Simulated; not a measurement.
Relaxing scandium (beta-Sn type)

Theory: DFT, revPBE, plane waves (420 eV) with PAW, scalar-relativistic. The PAW files were generated under PBE, with cores re-solved for the functional.

k-point mesh 11×11×8, Fermi-Dirac smearing 0.1 eV, no spin polarisation. Cell and atoms relax.

Starting structure:

```yaml
crystal:
  lattice:
    - [-2.88612, 2.88612, 1.57582]
    - [2.88612, -2.88612, 1.57582]
    - [2.88612, 2.88612, -1.57582]
  atoms:
    - { symbol: Sc, position: [0.00000, 0.00000, 0.00000] }
    - { symbol: Sc, position: [0.75000, 0.25000, 0.50000] }
```

Problem. What cell does the relaxation end in?

Solution. I4_1/amd with a = 5.714 Å, c = 3.135 Å (c/a = 0.549); 25.59 Å³ per atom against 26.25 at the start (-2.5 %).

Problem. How much energy does the relaxation gain?

Solution. 2.2 meV per atom.

The k-point mesh keeps fewer symmetry operations than the starting structure has, so the cell can leave it.

The revPBE relaxation behind this (2 atoms in its input) needed 11 s of wall time on 2 threads of Intel Xeon 6975P-C (Granite Rapids). The host was shared, and the program was a development build.
